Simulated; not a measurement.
Method: DFT PBE, scalar-relativistic, plane waves, PAW. All cells share a 420 eV cutoff and Γ-centred k meshes spaced about 0.3 Å⁻¹ or finer (0.25 for metals, 2π included). No spin polarisation.

All energies are static (0 K, no zero-point motion).

Compare these two cells of Pd₂W₂Se, each relaxed at this level.

A.

```cif
data_structure
_symmetry_space_group_name_H-M 'P-4'
_symmetry_Int_Tables_number 81
_cell_length_a 5.3070
_cell_length_b 5.3070
_cell_length_c 5.8469
_cell_angle_alpha 90.000
_cell_angle_beta 90.000
_cell_angle_gamma 90.000
_cell_volume 164.67
loop_
_atom_site_label
_atom_site_type_symbol
_atom_site_symmetry_multiplicity
_atom_site_Wyckoff_symbol
_atom_site_fract_x
_atom_site_fract_y
_atom_site_fract_z
_atom_site_occupancy
Pd1 Pd 4 h 0.26399 0.12497 0.65191 1
W1 W 4 h 0.74793 0.37695 0.86258 1
Se1 Se 1 a 0.00000 0.00000 0.00000 1
Se2 Se 1 d 0.50000 0.50000 0.50000 1
```

B.

```cif
data_structure
_symmetry_space_group_name_H-M 'P-3m1'
_symmetry_Int_Tables_number 164
_cell_length_a 2.9238
_cell_length_b 2.9238
_cell_length_c 10.7264
_cell_angle_alpha 90.000
_cell_angle_beta 90.000
_cell_angle_gamma 120.000
_cell_volume 79.41
loop_
_atom_site_label
_atom_site_type_symbol
_atom_site_symmetry_multiplicity
_atom_site_Wyckoff_symbol
_atom_site_fract_x
_atom_site_fract_y
_atom_site_fract_z
_atom_site_occupancy
Pd1 Pd 2 d 0.33333 0.66667 0.60812 1
W1 W 2 d 0.66667 0.33333 0.80654 1
Se1 Se 1 a 0.00000 0.00000 0.00000 1
```

Task: Which is lower in energy, and by how much?

Result: B is lower, by 107 meV/atom. A has space group P-4 (No. 81), 16.5 Å³/atom and no gap on its mesh; B has space group P-3m1 (No. 164), 15.9 Å³/atom and no gap. Counting Pd or W atoms around Se (for each partner element, those within 1.25 times its shortest distance or 1.15 times the sum of covalent radii, where it is the nearest in units of that sum or under 1.3), A has Se 8 and B has Se 6. The denser one is the lower, and pressure would at first widen the difference. Even the lower one lies +0.24 eV/atom against the reference forms of the elements (uncorrected), so neither is stable at this level. In A, Pd has 2 Se at 2.51–2.56 Å, 3 Pd at 2.82–2.83 Å, 6 W at 2.92–3.29 Å and 1 Pd at 3.10 Å; around W lie 2 Se at 2.54–2.58 Å, 2 W at 2.63 Å, 6 Pd at 2.92–3.29 Å and 2 W at 2.94–2.98 Å; Se on its first site has 4 W at 2.54 Å and 4 Pd at 2.56 Å; 1 more site not described. In B, Pd has 3 W at 2.72 Å and 9 Pd at 2.87–2.92 Å; around W lie 3 Se at 2.67 Å, 3 Pd at 2.72 Å and 6 W at 2.92 Å; around Se lie 6 W at 2.67 Å and 6 Se at 2.92 Å. Both come from trial cells of a structure search, whose lowest cell (I4/mmm, 16.4 Å³/atom) lies 174 meV/atom below the lower of the two.

Spin–orbit coupling, which can matter for W, is left out. Trial moments fell under 0.15 μB along the way in P-4 and P-3m1; another start might hold them. Cells relaxed within their symmetry can be saddle points. Some types were kept out of the candidates beforehand, so the set may lack a known form.

Wall-clock times with 5 to 10 atoms in the input, where recorded: PBE single point (4 runs), 8.6 to 79 s each; PBE cell relaxation (3 runs), 46 s to 5.3 min each. They ran on one thread of Intel Xeon Platinum 8375C (Ice Lake). Launch command: `dft run input.yaml --threads 1 --pin off --max-ram 2560MiB --backend cpu --events-out ev --progress --plain --runs-dir out`. This isn't a like-for-like benchmark. The hosts were shared, so the times are rough. The program was a development build.
